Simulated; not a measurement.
Nb started on a Zn site and a Zn vacancy, 9.28 Å apart on the ideal sites in zincblende ZnS, 63 atoms, charge 0

All numbers come from an electronic-structure code (PAW, plane waves, no spin–orbit coupling) at the single k point (¼, ¼, ¼) without its symmetry partners. The atoms were relaxed with PBEsol in a fixed cell; other functionals are single points on those atoms unless said otherwise. The valence top and gap of the host come from its small cell on a dense mesh, with the band extrema sought between the mesh points, lined up by the mean potential, PBEsol gap 2.09 eV, r²SCAN gap 2.79 eV.

Cell: a = 10.713 Å, b = 10.713 Å, c = 10.713 Å, α = 90.00°, β = 90.00°, γ = 90.00°.

Nearest atoms after relaxation, from the placed atom (for vacancies from the middle of the vacant sites): S at 2.34 Å, S at 2.34 Å, S at 2.34 Å, S at 2.34 Å.

Chemical potentials μ are those of reference phases of the elements at zero temperature by the same functional (the usual solids, diamond for C, grey Sn, and the molecules H2, N2, O2, F2, Cl2, Br2 and S8).

```
functional  E(defect) − E(host) − Σ nμ + q·E_VBM (eV)  monopole (eV)  alignment (eV)  formation energy at E_F = VBM (eV)  moment (μB)             wall time, shared host
    PBEsol                                       4.04           0.00            0.00                                4.04          1.0  12 s on NVIDIA GB200 (relaxation)
    r²SCAN                                       4.04           0.00            0.00                                4.04          1.0              8.2 s on NVIDIA GB200
```

r²SCAN one-electron levels near the gap (the ten most localised at most), from the host's valence top:

```
level (eV)  spin  filling  atoms sharing it  element of the atom with most weight
      0.49    up     1.00               3.4                                    Nb
      0.93    up     0.00               3.0                                    Nb
      1.36  down     0.00               2.8                                    Nb
      1.97  down     0.00               2.8                                    Nb
      2.08    up     0.00               3.8                                    Nb
      2.13    up     0.00               3.8                                    Nb
      2.29    up     0.00               3.7                                    Nb
      2.31  down     0.00               3.8                                    Nb
      2.38  down     0.00               3.8                                    Nb
      2.40  down     0.00               3.8                                    Nb
```

All elements are taken at their own reference at once; growth conditions shift these energies, within the limits that competing phases set.

One k point and a cell of this size can leave errors of several tenths of an eV in such numbers.
